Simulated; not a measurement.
## Zr₃AlN₃ under compression: one row to predict

It was reached by relaxing an invented guess, and it needn't be the stable form of this composition.

These are results of an electronic-structure code, DFT PBE, scalar-relativistic, plane waves, PAW, not measurements. The final run on the 7-atom cell used 420 eV, a Γ-centred 10×10×4 mesh, 0.10 eV smearing and no spin polarisation.

```cif
data_structure
_symmetry_space_group_name_H-M 'P4/mmm'
_symmetry_Int_Tables_number 123
_cell_length_a 3.2456
_cell_length_b 3.2456
_cell_length_c 8.4765
_cell_angle_alpha 90.000
_cell_angle_beta 90.000
_cell_angle_gamma 90.000
_cell_volume 89.29
loop_
_atom_site_label
_atom_site_type_symbol
_atom_site_symmetry_multiplicity
_atom_site_Wyckoff_symbol
_atom_site_fract_x
_atom_site_fract_y
_atom_site_fract_z
_atom_site_occupancy
Zr1 Zr 2 h 0.50000 0.50000 0.27658 1
Zr2 Zr 1 a 0.00000 0.00000 0.00000 1
Al1 Al 1 b 0.00000 0.00000 0.50000 1
N1 N 2 g 0.00000 0.00000 0.26360 1
N2 N 1 c 0.50000 0.50000 0.00000 1
```

The cell was set to several volumes, with shape and atoms relaxed at each where symmetry leaves them free. Pressure is positive in compression, and energies count from the lowest row. No row has a gap on its mesh.

```tsv
row	V (Å³/atom)	P (GPa)	ΔE (meV/atom)
1	11.225	34.83	148.2
2	11.608	23.90	78.5
3	11.990	?	?
4	12.373	6.69	7.7
5	12.756	0.00	0.0
6	13.138	-5.65	6.9
7	13.521	-10.36	26.2
8	14.031	-15.25	67.4
```

Problem. Find B = −V·ΔP/ΔV from rows 4 and 6 and from rows 1 and 2, and from the two its slope B′ and its value B0 at zero pressure.

Solution. Rows 4 and 6 give −(12.373 + 13.138)/2 × (-5.65 − (6.69))/(13.138 − 12.373) = 205.8 GPa at a mean pressure of 0.52 GPa. Rows 1 and 2 give −(11.225 + 11.608)/2 × (23.90 − (34.83))/(11.608 − 11.225) = 325.8 GPa at a mean pressure of 29.36 GPa. So B′ = (325.8 − 205.8)/(29.36 − (0.52)) = 4.16 and B0 = 205.8 − 4.16 × (0.52) = 203.6 GPa. A third-order Birch–Murnaghan fit to all the energies gives B0 = 202.9 GPa and B′ = 4.6.

Problem. Estimate the pressure and energy of row 3.

Solution. From row 5, V0 = 12.756 × (1 + (0.00)/203.6) = 12.756 Å³/atom. Murnaghan's form P = (B0/B′)·[(V0/V)^B′ − 1] gives (203.6/4.16) × [(12.756/11.990)^4.16 − 1] = 14.38 GPa; the computed pressure is 14.60 GPa, so the estimate is off by -0.22 GPa. The work of compression from row 4, with the mean of the two pressures, gives ΔE = 7.7 + (14.38 + 6.69)/2 × (12.373 − 11.990)/160.2 × 1000 = 32.9 meV/atom (1 eV/Å³ = 160.2 GPa); the computed value is 32.9 meV/atom.

All volumes keep the k mesh of the relaxed cell. A later test with randomly moved atoms came back to the same energy, though modes that don't fit the test's cell weren't probed.

Wall time of the runs with 7 atoms in the input, where recorded: PBE cell relaxation (2 runs), 23 to 77 s each; PBE fixed-volume relaxation (7 runs), 45 to 72 s each. They ran on one thread of Arm Neoverse V2. Launch command: `dft run input.yaml --threads 1 --pin off --max-ram 2560MiB --backend cpu --events-out ev --progress --plain --runs-dir out`. This isn't a like-for-like benchmark. The hosts were shared with other jobs. The program was a development build.
